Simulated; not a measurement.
The structure comes from a relaxation in the same program, started in the zincblende type, and has space group F-43m. Whether it is a known phase or the ground state wasn't checked.

An input for TiTe: DFT, PBEsol, PAW with the program's default frozen-core files, scalar-relativistic. The PAW files were made with PBE; their cores are remade for this functional.

```yaml
crystal:
  lattice:
    - [0.0, 3.1251196783, 3.1251196783]
    - [3.1251196783, 0.0, 3.1251196783]
    - [3.1251196783, 3.1251196783, 0.0]
  atoms:
    - { symbol: Ti, position: [0.0, 0.0, 0.0] }
    - { symbol: Te, position: [0.25, 0.25, 0.25] }
kpoints:
  mp_grid: { grid: [10, 10, 10] }
  band_path:
    path:
      - [0.0, 0.0, 0.0]
      - [-0.5, -0.5, 0.0]
      - [-0.375, -0.375, 0.25]
      - [-0.375, 0.0, 0.375]
      - [0.0, 0.0, 0.0]
      - [0.0, 0.0, 0.5]
      - [-0.5, -0.25, 0.25]
      - [-0.5, -0.5, 0.0]
    npoints: 5
scf:
  occupations: { method: fermi_dirac, width: 0.03 }
hamiltonian:
  xc: pbesol
  pseudopotentials: { kind: paw }
output:
  forces: true
  stress: true
  eigenvalues: true
  efg: { contact_densities: true }
```

Set-up and iterations as logged by the program (the results part is left out, to be predicted):

```
Engine: dft
Pseudopotentials: kind: paw
Pseudopotential: Ti, paw, valence charge 12, recommended cutoff 420 eV (normal)
Pseudopotential: Te, paw, valence charge 16, recommended cutoff 420 eV (normal)
Functional definition: PBEsol
  exchange = pbesol_x
  correlation = pbesol_c
Crystal: 2 atoms, lattice volume = 61.042 Å³
Basis set: ecut = 420 eV, 1243 PW (Γ), exchange–correlation on 60×60×60 points (8 copies of the dense FFT grid, shifted against one another)
Bands: 18, of which v1, the nominal top of the filled ones, is band 14 counted from 1 (13 counted from 0)
Symmetry: 24 space group operations
Space group: F-43m (ITA 216), of the structure as read, at distance tolerance 3.9e-5 Å
k-points: 47 of 1000 (time reversal used)
Non-local potential: Ti, projectors of the file, l = 0: 3, l = 1: 2, l = 2: 3, l = 3: 1
Non-local potential: Te, projectors of the file, l = 0: 2, l = 1: 2, l = 2: 2, l = 3: 2
PAW form: soft (Blöchl's): semilocal exchange-correlation on the pseudo side does not see the compensation charge
PAW frozen core: Ti, regenerated for the run's functional, and the local potential with it (the file was generated under x = pbe(κ = 0.804, μ = 0.2195149727645171), c = pbe(β = 0.06672455060314922))
PAW frozen core: Te, regenerated for the run's functional, and the local potential with it (the file was generated under x = pbe(κ = 0.804, μ = 0.2195149727645171), c = pbe(β = 0.06672455060314922))
PAW one-centre angular grid: Ti, 590 points (default); XC on 64 Gauss nodes
PAW one-centre angular grid: Te, 590 points (default); XC on 64 Gauss nodes
Initial density: superposition of atomic densities (neutral atoms: chi_scale 0, normalization atom), corrected by the library's trained network
Initial wavefunctions: pseudopotential atomic-orbital guess
Functional: x = pbesol(κ = 0.804, μ = 0.12345679012345678), c = pbesol(β = 0.046)
SCF iter   1: F=—  HF=-9375.405468 eV  |F-HF|=—  |Δ(HF+E_count)|=         —  Δρ=8.28e-3  dr2=4.94e-2  ethr=1.77e-3  ⟨swp⟩=6.0  Hψ=4514  notcnv=0
SCF iter   2: F=—  HF=-9375.396531 eV  |F-HF|=—  |Δ(HF+E_count)|=   8.94e-3  Δρ=2.10e-3  dr2=4.35e-3  ethr=1.76e-4  ⟨swp⟩=2.0  Hψ=1385  notcnv=0
SCF iter   3: F=—  HF=-9375.396526 eV  |F-HF|=—  |Δ(HF+E_count)|=   5.49e-6  Δρ=1.76e-3  dr2=2.49e-3  ethr=1.55e-5  ⟨swp⟩=2.4  Hψ=1314  notcnv=0
SCF iter   4: F=—  HF=-9375.396015 eV  |F-HF|=—  |Δ(HF+E_count)|=   5.10e-4  Δρ=2.08e-4  dr2=3.16e-5  ethr=8.90e-6  ⟨swp⟩=2.5  Hψ=1423  notcnv=0
SCF iter   5: F=—  HF=-9375.396014 eV  |F-HF|=—  |Δ(HF+E_count)|=   8.92e-7  Δρ=5.89e-5  dr2=2.37e-6  ethr=1.13e-7  ⟨swp⟩=3.0  Hψ=1559  notcnv=0
SCF iter   6: F=—  HF=-9375.396014 eV  |F-HF|=—  |Δ(HF+E_count)|=   2.15e-7  Δρ=2.39e-5  dr2=6.64e-7  ethr=8.46e-9  ⟨swp⟩=2.0  Hψ=1437  notcnv=0
SCF iter   7: F=-9375.396014 eV  HF=-9375.396014 eV  |F-HF|=1.25e-8  |Δ(HF+E_count)|=   1.61e-7  Δρ=4.27e-6  dr2=2.50e-8  ethr=3.57e-10  ⟨swp⟩=3.7  Hψ=3770  notcnv=0
```

Task: What pressure will this run report?

Result: -2.42 GPa (positive in compression).

Task: Is there a band gap?

Result: None at this level of theory (metallic, semimetallic, or a small gap that the functional closes).

The run behind this (2 atoms in its input) took 5.4 s (wall time) on one thread (processor not recorded). The program was a development build.
